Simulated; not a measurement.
# MgSe: the band gap up the ladder of functionals

One table from this session's results is given with a row withheld; the runs are named, their logs left out.

Code: an electronic-structure code. PAW datasets, plane waves. The calculation is spin-unpolarised, and the structure need not be a phase that has been made.

## Starting point

The cell was relaxed beforehand with r2SCAN.

In-plane lattice: a = 4.281 Å, b = 4.281 Å, γ = 120.0°; thickness between the outer nuclei 0.00 Å. Around Mg lie 3 Se at 2.47 Å; around Se lie 3 Mg at 2.47 Å.

Coordinates:

```cif
data_structure
_symmetry_space_group_name_H-M 'P 1'
_symmetry_Int_Tables_number 1
_cell_length_a 4.2811
_cell_length_b 4.2811
_cell_length_c 24.6000
_cell_angle_alpha 90.000
_cell_angle_beta 90.000
_cell_angle_gamma 120.000
_cell_volume 390.46
loop_
_atom_site_label
_atom_site_type_symbol
_atom_site_fract_x
_atom_site_fract_y
_atom_site_fract_z
_atom_site_occupancy
Mg1 Mg 0.33333 0.66667 0.33333 1
Se1 Se 0.66667 0.33333 0.33333 1
```
Periodic in the plane only; c spans the vacuum.

The first run:

input.yaml reads:

```yaml
crystal:
  lattice:
    - [4.2811156422, 0.0, 0.0]
    - [-2.1405578211, 3.7075549027, 0.0]
    - [0.0, 0.0, 24.6]
  atoms:
    - { symbol: Mg, position: [0.3333333333, 0.6666666667, 0.3333333333] }
    - { symbol: Se, position: [0.6666666667, 0.3333333333, 0.3333333333] }
  periodic: [true, true, false]
kpoints:
  mp_grid: { grid: [12, 12, 1] }
  band_path:
    path:
      - [0, 0, 0]
      - [0.5, 0, 0]
      - [0.3333333333333, 0.3333333333333, 0]
      - [0, 0, 0]
    npoints: 10
hamiltonian:
  xc: pbe
scf:
  occupations: { method: fermi_dirac, width: 0.02 }
  n_extra_bands: 4
output:
  forces: true
  stress: true
  eigenvalues: true
```

Run with:

```console
$ dft run input.yaml --threads 2 --pin off --max-ram 20275MiB --backend cpu --events-out ev --progress --plain --runs-dir out
```

Among the steps run: Band structure with PBE; Single point with r2SCAN; Single point with HSE06; PBE+SOC at the same geometry; PBE0; LDA; HSE06+SOC at the same geometry; Single point with LC-ωPBE; Hartree-Fock.

One of the session's tables, all rows but one given; the rest of the session is left out.

```
       level  gap (eV)
         PBE      2.80
      r2SCAN      3.50
       HSE06      3.81
     PBE+SOC      2.80
        PBE0      4.52
         LDA         ?
   HSE06+SOC      3.81
     LC-ωPBE      8.75
Hartree-Fock      8.97
```

Q: Estimate the row for LDA from the others.

The run gave: gap (eV): 2.59. In the column «gap (eV)» it is the lowest.

Meshes: PBE 12×12×1, r2SCAN 12×12×1, HSE06 6×6×1, PBE+SOC 12×12×1, PBE0 6×6×1, LDA 12×12×1, HSE06+SOC 6×6×1, LC-ωPBE 6×6×1, Hartree-Fock 6×6×1.

What this shows: The gap runs from 2.59 eV (LDA) to 8.97 eV (Hartree-Fock). PBE reaches 74 % of the HSE06 value, and r2SCAN 92 %. PBE0 lies 0.71 eV above HSE06, which differs from it by screening the long-range exchange.

Limits of these values: Warnings in the runs' records: stress exchange threshold loose, stress scf threshold loose.

Cost: 9 timed runs behind this (inputs of 2 atoms) needed 5.5 to 49 s of wall time each (median 21 s), on 2 threads of AMD EPYC 7R13 (Zen 3), plus one NVIDIA H100 GPU for 6 of the runs. Among them: LDA single point, 5.5 s on 2 threads; PBE band structure, 9 s on 2 threads; r2SCAN single point, 13 s on 2 threads; LC-wPBE single point, 21 s on one NVIDIA H100 GPU, with 2 threads; HSE06 single point, 35 s on one NVIDIA H100 GPU, with 2 threads; PBE0 single point, 41 s on one NVIDIA H100 GPU, with 2 threads. The times give a sense of scale, and aren't a controlled comparison. The hosts were shared with other jobs. The program was a development build.
